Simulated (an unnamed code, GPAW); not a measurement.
# ScBi with PBE in single-zeta orbitals from a Python script

These are simulated results from GPAW 26.7.0, not measurements. The cell was built from a prototype and was relaxed with r2SCAN in plane waves (unnamed code). It may be hypothetical. It is a single sheet, repeated along a and b, with vacuum along c. All runs are without spin polarisation.

The sheet's in-plane cell has a = 4.867 Å, b = 4.867 Å (γ = 120.0°), and its outermost atoms lie 0.00 Å apart along the normal. Around Sc lie 3 Bi at 2.81 Å; around Bi lie 3 Sc at 2.81 Å.

The basis is minimal: single zeta, one radial function for each shell that the log's basis lists. It describes the filled bands fairly and the empty ones poorly.

The script, run.py:

```python
import json
from ase import Atoms
from gpaw import GPAW, PW, FermiDirac

atoms = Atoms(['Sc', 'Bi'],
              cell=[[4.86688677, 0.0, 0.0], [-2.43344338, 4.21484758, 0.0], [0.0, 0.0, 24.6]],
              scaled_positions=[[0.333333333, 0.666666667, 0.333333333], [0.666666667, 0.333333333, 0.333333333]],
              pbc=True)
calc = GPAW(mode='lcao', basis='sz(dzp)', h=0.2, xc='PBE', kpts={'size': (6, 6, 1), 'gamma': True},
            occupations=FermiDirac(0.02), maxiter=100, legacy_gpaw=True, txt='gpaw.txt')
atoms.calc = calc
res = {'energy': atoms.get_potential_energy(force_consistent=True)}
res['electrons'] = calc.get_number_of_electrons()
res['k'] = calc.get_ibz_k_points().tolist()
res['levels'] = [calc.get_eigenvalues(kpt=i).tolist() for i in range(len(res['k']))]
points = [[0.0, 0.0, 0.0], [0.5, 0.0, 0.0], [0.333333, 0.333333, 0.0], [0.0, 0.5, 0.0]]
bands = calc.fixed_density(kpts=points, symmetry='off', txt='bands.txt')
res['points'] = [bands.get_eigenvalues(kpt=i).tolist() for i in range(len(points))]
json.dump(res, open('results.json', 'w'))
print('free energy (eV):', round(res['energy'], 5))
```

Command: `python run.py`.

The log gpaw.txt, trimmed of paths, versions and times, then the last line on the terminal. An iter line gives the energy in eV and the logarithms of the changes of orbitals (plane waves alone) and density (c: converged):

```
___ ___ ___ _ _ _
 |   |   |_  | | | |

 | | | | | . | | | |

 |__ |  _|___|_____|  26.7.0
 |___|_|

Input parameters:
  basis: sz(dzp)
  h: 0.2
  kpts: {gamma: True,
         size: (6, 6, 1)}
  maxiter: 100
  mode: lcao
  occupations: {fixmagmom: False,
                name: fermi-dirac,
                width: 0.02}
  xc: PBE

System changes: positions, numbers, cell, pbc, initial_charges, initial_magmoms

Initialize ...

species:
  Sc:
    name:    Scandium
    Z:       21.0
    valence: 11
    core:    10
    charge:  0.0  # [|e|]
    compensation charges:
      type: gauss
      rc: 0.39  # [Å]
      lmax: 2
    cutoffs:
      filter: 2.14  # [Å]
      core: 1.08  # [Å]
    projectors
    | kind |    occ | energy [eV] | rcut [Å] |

    |------|--------|-------------|----------|

    |   3s |  2.000 |     -55.031 |    1.228 |

    |   4s |  2.000 |      -4.183 |    1.228 |

    |   3p |  6.000 |     -33.625 |    1.281 |

    |   4p |  0.000 |      -1.467 |    1.281 |

    |   3d |  1.000 |      -3.233 |    1.196 |

    |    d |        |      23.979 |    1.196 |

    LCAO basis set for Sc:
      Name: sz(dzp)
      Number of radial functions: 5
      Number of spherical harmonics: 13
        l=0, rc=3.6250 Bohr: 3s-sz confined orbital
        l=0, rc=10.2500 Bohr: 4s-sz confined orbital
        l=1, rc=4.1406 Bohr: 3p-sz confined orbital
        l=1, rc=13.3438 Bohr: 4p-sz confined orbital
        l=2, rc=7.4062 Bohr: 3d-sz confined orbital
      Number of RI-basis functions 0

  Bi:
    name:    Bismuth
    Z:       83.0
    valence: 15
    core:    68
    charge:  0.0  # [|e|]
    compensation charges:
      type: gauss
      rc: 0.38  # [Å]
      lmax: 2
    cutoffs:
      filter: 2.23  # [Å]
      core: 2.33  # [Å]
    projectors
    | kind |    occ | energy [eV] | rcut [Å] |

    |------|--------|-------------|----------|

    |   6s |  2.000 |     -14.385 |    1.286 |

    |   6p |  3.000 |      -4.580 |    1.275 |

    |   5d | 10.000 |     -27.119 |    1.349 |

    |    s |        |      12.827 |    1.286 |

    |    p |        |      22.631 |    1.275 |

    |    d |        |       0.093 |    1.349 |

    LCAO basis set for Bi:
      Name: sz(dzp)
      Number of radial functions: 3
      Number of spherical harmonics: 9
        l=0, rc=6.4219 Bohr: 6s-sz confined orbital
        l=1, rc=8.9531 Bohr: 6p-sz confined orbital
        l=2, rc=4.2344 Bohr: 5d-sz confined orbital
      Number of RI-basis functions 0

Reference energy: -605637.266073  # eV

Spin-paired calculation

Convergence criteria:
 Maximum [total energy] change in last 3 cyles: 0.0005 eV / valence electron
 Maximum integral of absolute [dens]ity change: 0.0001 electrons / valence electron
 Maximum integral of absolute [eigenst]ate change: 4e-08 eV^2 / valence electron
 Maximum number of scf [iter]ations: 100
 (Square brackets indicate name in SCF output, whereas a 'c' in
 the SCF output indicates the quantity has converged.)

Symmetries present (total): 1

  ( 1  0  0)
  ( 0  1  0)
  ( 0  0  1)

36 k-points: 6 x 6 x 1 Monkhorst-Pack grid + [1/12,1/12,0.000000]
20 k-points in the irreducible part of the Brillouin zone
       k-points in crystal coordinates                weights
   0:     0.00000000    0.00000000    0.00000000          1/36
   1:     0.00000000    0.16666667    0.00000000          2/36
   2:     0.00000000    0.33333333    0.00000000          2/36
   3:     0.00000000    0.50000000    0.00000000          1/36
   4:     0.16666667   -0.33333333    0.00000000          2/36
   5:     0.16666667   -0.16666667    0.00000000          2/36
   6:     0.16666667    0.00000000    0.00000000          2/36
   7:     0.16666667    0.16666667    0.00000000          2/36
   8:     0.16666667    0.33333333    0.00000000          2/36
   9:     0.16666667    0.50000000    0.00000000          2/36
          ...
  19:     0.50000000    0.50000000    0.00000000          1/36

Wave functions: LCAO
  Diagonalizer: Serial LAPACK
  Atomic Correction: dense with blas
  Data-type: complex

Occupation numbers: Fermi-Dirac:
  width: 0.0200  # eV

Eigensolver
   LCAO using direct dense diagonalizer

Densities:
  Coarse grid: 20*20*124 grid
  Fine grid: 40*40*248 grid
  Total Charge: 0.000000

Density mixing:
  Method: separate
  Backend: msr1
  Linear mixing parameter: 0.05
  old densities: 10
  Width of damping distribution: 1.1
  Damping of long wavelength oscillations: 20

Hamiltonian:
  XC and Coulomb potentials evaluated on a 40*40*248 grid
  Using the PBE Exchange-Correlation functional
  Interpolation: tri-quintic (5. degree polynomial)
  Poisson solver: FastPoissonSolver using
    Stencil: 8*3+1=25 point O(h^6) finite-difference Laplacian
    FFT axes: [np.int64(0), np.int64(1), np.int64(2)]
    FST axes: []

XC parameters: PBE with 2 nearest neighbor stencil

Total number of cores used: 1

Number of atoms: 2
Number of atomic orbitals: 22
Number of bands in calculation: 20
Number of valence electrons: 26
Bands to converge: occupied
Positions:
   0 Sc     0.000000    2.809898    8.200000    ( 0.0000,  0.0000,  0.0000)
   1 Bi     2.433443    1.404949    8.200000    ( 0.0000,  0.0000,  0.0000)

Unit cell:
           periodic     x           y           z      points  spacing
  1. axis:    yes    4.866887    0.000000    0.000000    20     0.2107
  2. axis:    yes   -2.433443    4.214848    0.000000    20     0.2107
  3. axis:    yes    0.000000    0.000000   24.600000   124     0.1984

  Lengths:   4.866887   4.866887  24.600000
  Angles:   90.000000  90.000000 120.000000

Effective grid spacing dv^(1/3) = 0.2167

iter:   1    -6.650657        c
iter:   2    -6.619062        c -1.30
iter:   3    -6.583421        c -1.34
iter:   4    -6.584067        c -1.73
iter:   5    -6.582716c       c -2.56
iter:   6    -6.582619c       c -3.14
iter:   7    -6.582615c       c -3.96
iter:   8    -6.582614c       c -4.27c

Converged after 8 iterations.

Energy contributions relative to reference atoms: (reference = -605637.266073)

Kinetic:        +18.552222
Potential:      -16.590087
External:        +0.000000
XC:              -8.844060
Entropy (-ST):   -0.000000
Local:           +0.299311
SIC:             +0.000000
--------------------------
Free energy:     -6.582614
Extrapolated:    -6.582614

Showing only first 2 kpts
 Kpt  Band  Eigenvalues  Occupancy
  0    11     -4.43836    2.00000
  0    12     -3.84008    2.00000
  0    13     -2.11611    0.00000
  0    14     -2.00131    0.00000

  1    11     -4.30717    2.00000
  1    12     -3.83762    2.00000
  1    13     -2.07727    0.00000
  1    14     -2.00998    0.00000

Fermi level: -3.28246

Gap: 1.544 eV
Transition (v -> c):
  (s=0, k=14, n=12, [0.33, 0.33, 0.00]) -> (s=0, k=14, n=13, [0.33, 0.33, 0.00])
No difference between direct/indirect transitions

free energy (eV): -6.58261
```

The gap in the log is over the mesh alone; results.json adds the listed points. PBE in single-zeta orbitals gives a gap of 1.54 eV. On the same cell, plane-wave PBE (unnamed code, 6×6×1 k points and the special points) gives a gap of 1.50 eV and r2SCAN a gap of 1.82 eV; on shared hosts these took about 7.9 and 22 core-seconds on the 2-atom cell. Spin-orbit coupling, left out in all these runs, can cut or reorder the gap by tenths of an eV, up to about 1 eV with Pb or Bi.

Spin-orbit coupling is left out; in compounds of Pb, Bi, Tl or Hg it can lower a gap by up to about 1 eV, split its edges or invert the bands.
